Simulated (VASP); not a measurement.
# InP in VASP: a HSE06 single point

What does VASP give for zincblende InP, the cell held fixed? Runs: HSE06.

Program: VASP 6.6.1. PAW datasets, plane waves. Spin-unpolarised throughout; all numbers are computed.

## 1. The structure to begin with

The cell comes from an earlier relaxation with r2SCAN in another program.

It is cubic, F-43m (No. 216); conventional cell a = 5.908 Å, 25.77 Å³ an atom. Near In stand 4 P at 2.56 Å; near P stand 4 In at 2.56 Å.

Structure file:

```
CELL_PARAMETERS angstrom
0.00000 2.95379 2.95379
2.95379 0.00000 2.95379
2.95379 2.95379 0.00000
ATOMIC_POSITIONS crystal
In 0.00000 0.00000 0.00000
P 0.25000 0.25000 0.25000
```

## 2. Single point with HSE06

A PBE run in the same folder leaves the orbitals that the hybrid reads.

File INCAR (PBE start):

```
ENCUT = 520.000000
SIGMA = 0.010000
EDIFF = 1.00e-05
GGA = PE
PREC = Accurate
ISMEAR = 0
NBANDS = 16
NELM = 120
LASPH = .TRUE.
LCHARG = .FALSE.
LWAVE = .TRUE.
LREAL = .FALSE.
```

File INCAR:

```
AEXX = 0.250000
ENCUT = 520.000000
HFSCREEN = 0.207900
SIGMA = 0.010000
EDIFF = 1.00e-07
ALGO = Normal
GGA = PE
PREC = Accurate
PRECFOCK = Fast
IBRION = -1
ISIF = 2
ISMEAR = 0
ISTART = 1
NBANDS = 16
NELM = 120
NSW = 0
LASPH = .TRUE.
LCHARG = .FALSE.
LHFCALC = .TRUE.
LWAVE = .FALSE.
LREAL = .FALSE.
```

File KPOINTS:

```
KPOINTS created by Atomic Simulation Environment
0
Gamma
6 6 6
0 0 0
```

File KPOINTS_OPT:

```
special points
6
Reciprocal
0.0000000000 0.0000000000 0.0000000000 1
0.5000000000 0.0000000000 0.5000000000 1
0.5000000000 0.2500000000 0.7500000000 1
0.3750000000 0.3750000000 0.7500000000 1
0.5000000000 0.5000000000 0.5000000000 1
0.6250000000 0.2500000000 0.6250000000 1
```

File POSCAR:

```
In P
 1.0000000000000000
     0.0000000000000000    2.9537876444616966    2.9537876444616966
     2.9537876444616966    0.0000000000000000    2.9537876444616966
     2.9537876444616966    2.9537876444616966    0.0000000000000000
 In  P
   1   1
Cartesian
  0.0000000000000000  0.0000000000000000 -0.0000000000000000
  1.4768938222308481  1.4768938222308481  1.4768938222308481
```

Potentials: the recommended PBE PAW datasets, 18 valence electrons in the neutral cell.

Launch:

```sh
> mpirun -np 1 vasp_std
```

Before running it: what results should come out? Wanted: for each run, gap; pressure.

The runs gave:

```
level  gap (eV)  pressure (GPa)
HSE06      1.35           -0.30
```

**Reading.** Spin-orbit coupling is left out, though the cell holds In (Z = 49); in an element this heavy it can shift bands and gaps by tenths of an eV. A measured gap is 1.4236 eV (direct; 1.6 K; a printed reference work, data compilation). The misses are: HSE06 -0.07 eV; HSE06 comes nearest. Levels not so marked lack spin-orbit coupling, so their miss is not the functional's alone. The calculation is for fixed nuclei; the measurement holds lattice motion too.

**Sources of the measured values.**

A printed reference work, data compilation reports, for a bulk crystal of InP at 1.6 K: band gap 1.4236 eV (direct).

The HSE06 single point behind this (2 atoms in its input) took 20 min on one MPI rank of Intel Xeon 6975P-C. The host was shared with other jobs.
